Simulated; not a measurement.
Two states of PdF2

```xyz
6
Lattice="5.1325 0.0000 0.0000 0.0000 5.1325 0.0000 0.0000 0.0000 3.3739" Properties=species:S:1:pos:R:3 pbc="T T T"
Pd    0.0000    0.0000    0.0000
Pd    2.5663    2.5663    1.6869
F     1.5603    1.5603    0.0000
F     3.5722    3.5722    0.0000
F     4.1266    1.0060    1.6869
F     1.0060    4.1266    1.6869
```

Single point with PBE, with U_eff = 1.58 eV on Pd d (all-electron-ortho-atomic projectors). Cutoff 420 eV, PAW datasets, 5×5×7 Γ-centred k mesh, fermi-dirac filling (width 0.1 eV).

State A: Pd1 down, Pd2 up (collinear spin). State B: Pd1 up, Pd2 up (collinear spin).

Question: Compare the two self-consistent states.

Answer: State A is lower by 49.7 meV an atom at zero smearing; in free energy at this smearing B lies +48.5 meV an atom from A.

```
state  free energy (meV/atom)  largest moment in a small sphere (μB)  net moment (μB/cell)           gap on mesh (eV)  pressure (GPa)  largest force (eV/Å)
    A                     0.0                                   1.29                  0.00                       1.15            -0.8                  0.08
    B                    48.5                                   1.41                  3.96  0.05 (under the smearing)             0.4                  0.03
```

Origin: a known structure type with other elements, at an estimated volume, so it need not be a known compound.

Of two timed runs behind this (inputs of 6 atoms), the shorter took 32 s of wall time and the longer 71 s, on one thread (processor not recorded). The program was a development build.
